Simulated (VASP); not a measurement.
# Se: free atom by spin multiplicity

Se, atom in box, 1 atom in the cell. RPBE, fixed spin multiplicity; PAW potentials Se (PBE set).

Vacuum (Å): 15.

## Input

INCAR.step1:
```
SYSTEM = Se
ALGO = All
EDIFF = 1E-5
ENCUT = 700
GGA = RP
ISMEAR = 0
ISPIN = 2
ISYM = 0
LASPH = .True.
LCHARG = .False.
LMAXMIX = 4
LORBIT = 11
LREAL = .False.
LWAVE = .False.
MAGMOM = 0
NBANDS = 13
NELM = 70
NUPDOWN = 0
PREC = Accurate
SIGMA = 0.002
```

INCAR.step2, as INCAR.step1 but for:
```
- MAGMOM = 0
- NUPDOWN = 0
+ MAGMOM = 2
+ NUPDOWN = 2
```

INCAR.step3 changes the same tags again: MAGMOM = 4; NUPDOWN = 4.

KPOINTS:
```
k-points
0
Gamma
  1 1 1
```

POSCAR:
```
Se
1.0
   15.0000000000      0.0000000000      0.0000000000
    0.0000000000     15.3000000000      0.0000000000
    0.0000000000      0.0000000000     15.6000000000
Se
1
Direct
    0.5000000000      0.5000000000      0.5000000000
```

Commands (each step's output is kept before the next begins):
```
cat potpaw_PBE.64/Se/POTCAR > POTCAR
cp INCAR.step1 INCAR
mpirun -np 4 vasp_gam > vasp.out
rm WAVECAR CHG
cp INCAR.step2 INCAR
mpirun -np 4 vasp_gam > vasp.out
rm WAVECAR CHG
cp INCAR.step3 INCAR
mpirun -np 4 vasp_gam > vasp.out
```

## Result

- Unpaired electrons plus one, at the lowest energy: 3
- Energy of the lowest multiplicity (eV, against VASP's reference atom): -0.96

Energy by multiplicity:

| Unpaired electrons plus one | Energy (eV) | Whole occupations |
|---|---|---|
| 1 | 0.382 | yes |
| 3 | 0.000 | yes |
| 5 | 5.728 | yes |

Limits: A fixed number of unpaired electrons doesn't make a pure spin state.

VASP 6.6.1 took 433 s on 4 cores (AMD EPYC 9R45 (Zen 5)), a shared host.
